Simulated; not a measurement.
All numbers below come from DFT PBE, scalar-relativistic, plane waves, PAW. Settings: cutoff 420 eV, Γ-centred meshes spaced at most about 0.3 Å⁻¹, and about 0.25 Å⁻¹ or finer for metals (2π included), Gaussian smearing. Spin is collinear.

All energies are static (0 K, no zero-point motion).

Two forms of MnVC4N4 were relaxed alike.

1. (opposed, unequal moments (Mn +2.4, V -1.0 μB) on the magnetic atoms; signs in the order of the file + − 0 0 0 0 0 0 0 0)

```
CELL_PARAMETERS angstrom
5.77551 0.00000 0.00000
0.00000 5.77551 0.00000
0.00000 0.00000 5.77551
ATOMIC_POSITIONS crystal
Mn 0.00000 0.00000 0.00000
V 0.50000 0.50000 0.50000
C 0.19222 0.19222 0.19222
C 0.19222 0.80778 0.80778
C 0.80778 0.19222 0.80778
C 0.80778 0.80778 0.19222
N 0.31147 0.31147 0.31147
N 0.31147 0.68853 0.68853
N 0.68853 0.31147 0.68853
N 0.68853 0.68853 0.31147
```

2. (opposed, unequal moments (Mn +3.5, V -1.5 μB) on the magnetic atoms; signs in the order of the file + − 0 0 0 0 0 0 0 0)

```
CELL_PARAMETERS angstrom
5.98874 0.00000 0.00000
0.00000 5.98874 0.00000
0.00000 0.00000 5.98874
ATOMIC_POSITIONS crystal
Mn 0.50000 0.50000 0.50000
V 0.00000 0.00000 0.00000
C 0.19568 0.19568 0.19568
C 0.19568 0.80432 0.80432
C 0.80432 0.19568 0.80432
C 0.80432 0.80432 0.19568
N 0.30920 0.30920 0.30920
N 0.30920 0.69080 0.69080
N 0.69080 0.30920 0.69080
N 0.69080 0.69080 0.30920
```

Question: Which placement of the atoms is lower in energy, and by how much?

Answer: Cell 1 is lower, by 66 meV/atom. The two share one framework of sites and differ in which element sits where. Cell 1 has space group P-43m (No. 215), 19.3 Å³/atom and no gap on its mesh; cell 2 has space group P-43m (No. 215), 21.5 Å³/atom and no gap. The shortest distance is 1.19 Å (C–N) in cell 1 and 1.18 Å (C–N) in cell 2. The denser one is the lower, and pressure would at first widen the difference. Even the lower one lies +0.26 eV/atom against the reference forms of the elements (uncorrected), so neither is stable at this level. In cell 1, around Mn lie 4 C at 1.92 Å; V is surrounded by 4 N at 1.89 Å; around C lie 1 N at 1.19 Å and 1 Mn at 1.92 Å; N has 1 C at 1.19 Å and 1 V at 1.89 Å. In cell 2, Mn has 4 N at 1.98 Å; V has 4 C at 2.03 Å; C has 1 N at 1.18 Å and 1 V at 2.03 Å; around N lie 1 C at 1.18 Å and 1 Mn at 1.98 Å. Both come from invented guesses.

In such compounds of Mn and V a zero gap at this level may well be an artefact, since no Hubbard U is applied. Another magnetic order may lie lower. Cells relaxed within their symmetry can be saddle points.
